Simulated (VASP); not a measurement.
# TiSe (F-43m) in VASP: further runs

Runs on TiSe. Level: PBEsol+U. Tasks: single point.

Everything below comes from runs of VASP 6.6.1. Logs are shortened: lines on timing, memory, paths and dates and some standing lists are left out, and cuts for length are marked.

### 1 Starting point

It takes space group F-43m (No. 216, cubic). Conventional cell: a = 6.206 Å, b = 6.206 Å, c = 6.206 Å, α = 90.00°, β = 90.00°, γ = 90.00°. Ti (site symmetry -43m) has 4 Se at 2.69 Å as nearest neighbours. Se (site symmetry -43m) has 4 Ti at 2.69 Å as nearest neighbours.

The cell comes from a database or a generator and needn't be the stable form of this composition.

### 2 Single point, PBEsol+U, collinear spin, ferromagnetic start

INCAR

```
PREC = Accurate
ENCUT = 520
EDIFF = 1E-6
ISMEAR = 0
SIGMA = 0.05
LREAL = F
LASPH = T
NELM = 100
ALGO = Normal
ISIF = 2
LWAVE = F
LCHARG = F
ISPIN = 2
MAGMOM = 1 0
LORBIT = 11
LMAXMIX = 4
LDAU = T
LDAUTYPE = 2
LDAUL = 2 -1
LDAUU = 4 0
LDAUJ = 0 0
LDAUPRINT = 1
GGA = PS
```

KPOINTS

```
Automatic mesh
0
Gamma
  5 5 5
```

POSCAR

```
TiSe
1.0
    0.0000000000      3.1030036500      3.1030036500
    3.1030036500      0.0000000000      3.1030036500
    3.1030036500      3.1030036500      0.0000000000
Ti Se
1 1
Direct
    0.0000000000      0.0000000000      0.0000000000
    0.2500000000      0.2500000000      0.2500000000
```

Potentials or basis: VASP PAW PBE potentials, release 64 (Ti_sv, Se).

On the command line:

```bash
$ cat potpaw_PBE.64/Ti_sv/POTCAR potpaw_PBE.64/Se/POTCAR > POTCAR
$ mpirun -np 1 vasp_std > vasp.out
```

OUTCAR:

```text
PREC = Accurate
   ENCUT = 520
   EDIFF = 1E-6
   ISMEAR = 0
   LREAL = F
   LASPH = T
   NELM = 100
   ISIF = 2
   ISPIN = 2
   LORBIT = 11
   GGA = PS

 ion  position               nearest neighbor table
   1  0.000  0.000  0.000-   2 2.69   2 2.69   2 2.69   2 2.69
   2  0.250  0.250  0.250-   1 2.69   1 2.69   1 2.69   1 2.69

  LATTYP: Found a face centered cubic cell.
 ALAT       =     6.2060073000

  Lattice vectors:

 A1 = (   0.0000000000,   3.1030036500,   3.1030036500)
 A2 = (   3.1030036500,   0.0000000000,   3.1030036500)
 A3 = (   3.1030036500,   3.1030036500,   0.0000000000)

Analysis of symmetry for initial positions (statically):
=====================================================================
 Subroutine PRICEL returns:
 Original cell was already a primitive cell.

 Routine SETGRP: Setting up the symmetry group for a
 face centered cubic supercell.

 Subroutine GETGRP returns: Found 24 space group operations
 (whereof 24 operations were pure point group operations)
 out of a pool of 48 trial point group operations.

The static configuration has the point symmetry T_d .

Analysis of symmetry for dynamics (positions and initial velocities):
=====================================================================
 Subroutine PRICEL returns:
 Original cell was already a primitive cell.

 Routine SETGRP: Setting up the symmetry group for a
 face centered cubic supercell.

 Subroutine GETGRP returns: Found 24 space group operations
 (whereof 24 operations were pure point group operations)
 out of a pool of 48 trial point group operations.

The dynamic configuration has the point symmetry T_d .

Analysis of structural, dynamic, and magnetic symmetry:
=====================================================================
 Subroutine PRICEL returns:
 Original cell was already a primitive cell.

 Routine SETGRP: Setting up the symmetry group for a
 face centered cubic supercell.

 Subroutine GETGRP returns: Found 24 space group operations
 (whereof 24 operations were pure point group operations)
 out of a pool of 48 trial point group operations.

The overall configuration has the point symmetry T_d .

 Subroutine INISYM returns: Found 24 space group operations
 (whereof 24 operations are pure point group operations),
 and found     1 'primitive' translations

----------------------------------------------------------------------------------------

                                     Primitive cell

  volume of cell :      59.7554
[... 160 lines left out ...]

 E-fermi :   3.7389     XC(G=0):  -8.6661

 val. band max:        3.7370113325   @ k =  -0.2000   0.2000   0.0000
 cond. band min:       3.7466589281   @ k =   0.4000   0.0000   0.0000
 fundamental gap:      0.0096475956
 Fermi energy:         3.7388829442

 spin component 1

 k-point     1 :       0.0000    0.0000    0.0000
  band No.  band energies     occupation
      1     -54.8969      1.00000
      2     -31.2584      1.00000
      3     -31.2584      1.00000
      4     -31.2584      1.00000
      5     -10.1062      1.00000
      6      -0.0337      1.00000
      7      -0.0337      1.00000
      8      -0.0337      1.00000
      9       3.4398      1.00000
     10       3.7792      0.12722
     11       3.7792      0.12721
     12       5.5531      0.00000
[... 140 lines left out ...]
  band No.  band energies     occupation
      1     -54.8964      1.00000
      2     -31.2666      1.00000
      3     -31.2630      1.00000
      4     -31.2613      1.00000
      5      -9.6402      1.00000
      6      -1.0026      1.00000
      7      -0.4319      1.00000
      8       0.1008      1.00000
      9       2.6762      1.00000
     10       3.3011      1.00000
     11       3.8460      0.00122
     12       4.1220      0.00000
     13       4.6987      0.00000
     14       7.6666      0.00000
 Fermi energy:         3.7388829442

 spin component 2

 k-point     1 :       0.0000    0.0000    0.0000
  band No.  band energies     occupation
      1     -53.3509      1.00000
      2     -29.7041      1.00000
      3     -29.7041      1.00000
      4     -29.7041      1.00000
      5     -10.1453      1.00000
      6       0.5236      1.00000
      7       0.5236      1.00000
      8       0.5236      1.00000
      9       4.2741      0.00000
     10       5.7823      0.00000
     11       5.7823      0.00000
     12       7.7939      0.00000
[... 141 lines left out ...]
      1     -53.3503      1.00000
      2     -29.7137      1.00000
      3     -29.7093      1.00000
      4     -29.7074      1.00000
      5      -9.7150      1.00000
      6      -0.6910      1.00000
      7      -0.1588      1.00000
      8       0.3508      1.00000
      9       4.7181      0.00000
     10       5.5034      0.00000
     11       6.1163      0.00000
     12       6.6481      0.00000
     13       6.9687      0.00000
     14       8.8140      0.00000

------------------------ aborting loop because EDIFF is reached ----------------------------------------

  FORCE on cell =-STRESS in cart. coord.  units (eV):
  Direction    XX          YY          ZZ          XY          YZ          ZX
  --------------------------------------------------------------------------------------
  -------------------------------------------------------------------------------------
  Total       -2.6477823     -2.6477823     -2.6477823     -0.0000000      0.0000000      0.0000000
  in kB      -70.9930781    -70.9930781    -70.9930781     -0.0000000      0.0000000      0.0000000
  external PRESSURE =     -70.9930781 kB  Pullay stress =       0.0000000 kB

 VOLUME and BASIS-vectors are now :
 -----------------------------------------------------------------------------
  energy-cutoff  :      520.00
  volume of cell :       59.76
      direct lattice vectors                 reciprocal lattice vectors
     0.000000000  3.103003650  3.103003650    -0.161134197  0.161134197  0.161134197
     3.103003650  0.000000000  3.103003650     0.161134197 -0.161134197  0.161134197
     3.103003650  3.103003650  0.000000000     0.161134197  0.161134197 -0.161134197

 POSITION                                       TOTAL-FORCE (eV/Angst)
 -----------------------------------------------------------------------------------
      0.00000      0.00000      0.00000         0.000000      0.000000      0.000000
      1.55150      1.55150      1.55150        -0.000000     -0.000000     -0.000000
 -----------------------------------------------------------------------------------
    total drift:                                0.000000      0.000000      0.000000

  FREE ENERGIE OF THE ION-ELECTRON SYSTEM (eV)
  ---------------------------------------------------
  free  energy   TOTEN  =       -10.2313979847 eV

  energy  without entropy=      -10.2244248709  energy(sigma->0) =      -10.22791143

 total charge

# of ion       s       p       d       tot
------------------------------------------
    1        2.140   6.043   1.846  10.030
    2        1.431   2.407   0.031   3.869
--------------------------------------------------
tot          3.572   8.450   1.878  13.899

 magnetization (x)

# of ion       s       p       d       tot
------------------------------------------
    1        0.023   0.014   1.553   1.590
    2       -0.010  -0.146   0.027  -0.128
--------------------------------------------------
tot          0.013  -0.132   1.581   1.462
```

OSZICAR:

```text
N       E                     dE             d eps       ncg     rms          rms(c)
DAV:   1     0.138774901156E+03    0.13877E+03   -0.83790E+03   560   0.119E+03
DAV:   2     0.312869401288E+00   -0.13846E+03   -0.13504E+03   566   0.316E+02
[... 14 lines left out ...]
DAV:  17    -0.102313524078E+02    0.12082E-03   -0.37432E-03   726   0.230E-01    0.652E-02
DAV:  18    -0.102313380472E+02    0.14361E-04   -0.57100E-04   638   0.119E-01    0.503E-02
DAV:  19    -0.102313874286E+02   -0.49381E-04   -0.15827E-04   608   0.575E-02    0.287E-02
DAV:  20    -0.102314003121E+02   -0.12884E-04   -0.94435E-05   668   0.511E-02    0.139E-02
DAV:  21    -0.102313975084E+02    0.28037E-05   -0.15406E-05   646   0.284E-02    0.633E-03
DAV:  22    -0.102313979847E+02   -0.47638E-06   -0.19024E-06   496   0.112E-02
   1 F= -.10231398E+02 E0= -.10227911E+02  d E =-.697311E-02  mag=     2.0000
```

stdout:

```text
POSCAR found type information on POSCAR TiSe
 POSCAR found :  2 types and       2 ions
 scaLAPACK will be used
 -----------------------------------------------------------------------------
|                                                                             |
|                                                                             |
|     You enforced a specific xc type in the INCAR file but a different       |
|     I HOPE YOU KNOW WHAT YOU ARE DOING!                                     |
|                                                                             |
 -----------------------------------------------------------------------------

 LDA part: xc-table for (Slater+PW92), standard interpolation
 POSCAR, INCAR and KPOINTS ok, starting setup
 FFT: planning ... GRIDC
 FFT: planning ... GRID_SOFT
 FFT: planning ... GRID
 WAVECAR not read
 entering main loop
```

It took 26 s on 1 thread of AMD EPYC 9R45 (Zen 5), shared host; peak memory 0.21 GiB.

What came out:

| Property | Result |
| --- | --- |
| Free energy | -10.2314 eV |
| Pressure | -7.1 GPa |
| Band gap on the k mesh | none (metal or under the smearing width) |
| Net moment | 2.00 μB per cell |
| Site moments | Ti +1.59; Se -0.13 μB |
| Valence electrons inside the program's atomic spheres | Ti 10.03; Se 3.87 |

Eigenvalues of the final occupation matrices:
```csv
site,spin,trace,eigenvalues
site 1 d,1,1.71,0.25 0.25 0.40 0.40 0.40
site 1 d,2,0.15,0.01 0.01 0.04 0.04 0.04
```

Caveat: the PAW data sets were made with another functional, which shifts forces and pressure a little. The state reached can hang on the start; a lower one may exist.

### 3 Single point, PBEsol+U, collinear spin, antiferromagnetic start

INCAR

```
SYSTEM = TiSe
PREC = Accurate
ENCUT = 520
EDIFF = 1E-6
ISMEAR = 0
SIGMA = 0.05
LREAL = .FALSE.
LASPH = .TRUE.
NELM = 80
ALGO = Fast
ISIF = 2
LWAVE = .FALSE.
LCHARG = .FALSE.
ISPIN = 2
MAGMOM = 1 -1 0 0
LORBIT = 11
LMAXMIX = 4
LDAU = .TRUE.
LDAUTYPE = 2
LDAUL = 2 -1
LDAUU = 4 0
LDAUJ = 0 0
LDAUPRINT = 1
GGA = PS
```

KPOINTS

```
regular mesh
0
G
  5 5 5
  0 0 0
```

POSCAR

```
TiSe
1.0
    0.0000000000      3.1030036500      3.1030036500
    3.1030036500      0.0000000000      3.1030036500
    6.2060073000      6.2060073000      0.0000000000
Ti Se
2 2
Direct
    0.0000000000      0.0000000000      0.0000000000
    0.0000000000      0.0000000000      0.5000000000
    0.2500000000      0.2500000000      0.1250000000
    0.2500000000      0.2500000000      0.6250000000
```

Potentials or basis: VASP PAW PBE potentials, release 64 (Ti_sv, Se).

On the command line:

```bash
$ cat potpaw_PBE.64/Ti_sv/POTCAR potpaw_PBE.64/Se/POTCAR > POTCAR
$ mpirun -np 1 vasp_std > vasp.out
```

Wall time 6.2 min (1 thread of AMD EPYC 9R45 (Zen 5), shared host); peak memory 0.37 GiB.

It converged, with:

```yaml
Free_energy: -22.3030 eV
Pressure: -2.0 GPa
Band_gap_on_the_k_mesh: 1.24 eV
Net_moment: 0.00 μB per cell
Site_moments: Ti +1.68, -1.68; Se -0.02, +0.02 μB
Valence_electrons_inside_the_program's_atomic_spheres: Ti 10.12; Se 3.91
```

Levels at points of the mesh, in eV from the valence-band top:
Spin up:
```csv
k point,band 15,band 16,band 17,band 18,band 19,band 20,band 21,band 22
"(0.00, 0.00, 0.00)",-2.04,-2.04,-0.29,-0.29,1.24,2.62,3.82,3.97
```
Spin down:
```tsv
k point	band 14	band 15	band 16	band 17	band 18	band 19	band 20	band 21	band 22
(0.00, 0.00, 0.00)	-2.08	-2.04	-2.04	-0.29	-0.29	1.24	2.62	3.94	3.97
```

Eigenvalues of the final occupation matrices:
```
    site  spin  trace               eigenvalues
site 1 d     1   1.81  0.06 0.06 0.06 0.82 0.82
site 1 d     2   0.15  0.01 0.01 0.04 0.04 0.05
site 2 d     1   0.15  0.01 0.01 0.04 0.04 0.05
site 2 d     2   1.81  0.06 0.06 0.06 0.82 0.82
```

Caveat: the PAW data sets were made with another functional, which shifts forces and pressure a little; an odd mesh through Γ misses points on the zone boundary, where band edges often lie.
